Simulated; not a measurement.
# What DFT gives for RbBH$_{4}$

```xyz
6
Lattice="2.5471 2.5135 0.0037 2.5710 -2.5384 0.1054 -0.0795 0.0774 -3.8634" Properties=species:S:1:pos:R:3 pbc="T T T"
Rb    2.5366    2.4964   -0.0140
B     2.5087    0.0513   -1.8644
H     1.8850    0.6860   -2.5814
H     3.1184   -0.5579   -2.5440
H     1.9335   -0.6105   -1.2189
H     3.1593    0.6487   -1.2103
```

Method: PBE, no spin polarisation; PAW, plane waves to 420 eV, 5×5×5 (shifted by 0.5, 0, 0.5 steps) mesh, methfessel-paxton occupations (width 0.108 eV), atoms fixed.

Q: Is the cell too large or too small?

A: The pressure is 30.2 GPa (compression positive), so with the atoms held at these fractions the cell would first expand; the forces are large, so a full relaxation may end otherwise. The principal stresses 21.6, 33.6, 35.4 GPa differ, so its shape would change too.

Q: Where is the largest force?

A: The largest is on H5: 2.81 eV/Å, components (-1.70, -1.75, 1.39). It makes 173° with the line to a nearest neighbour, B2 at 1.09 Å, pointing away from it.

Q: Metal or insulator? Give the gap.

A: The gap on the k mesh is 5.40 eV; the mesh may miss the band edges, so the true gap of this level can be smaller.

Q: What is the formation energy?

A: -0.02 eV an atom against the elements' usual phases (free molecules for gases, crystals otherwise, with no correction for O₂ or N₂), too near zero to call. Relaxing would lower it.

Origin: a strained cell with displaced atoms, so it need not be a known compound. Caveats: an odd or shifted mesh can miss the band edges, so this level's true gap may be smaller; atoms or cell far from equilibrium.

The run behind this (6 atoms in its input, 3 SCF iterations) took 5.5 s on 2 threads (processor not recorded). Command: `dft run input.yaml --threads 2 --pin off --max-ram 2560MiB --backend cpu --events-out ev --progress --plain --runs-dir out`. The program was a development build.
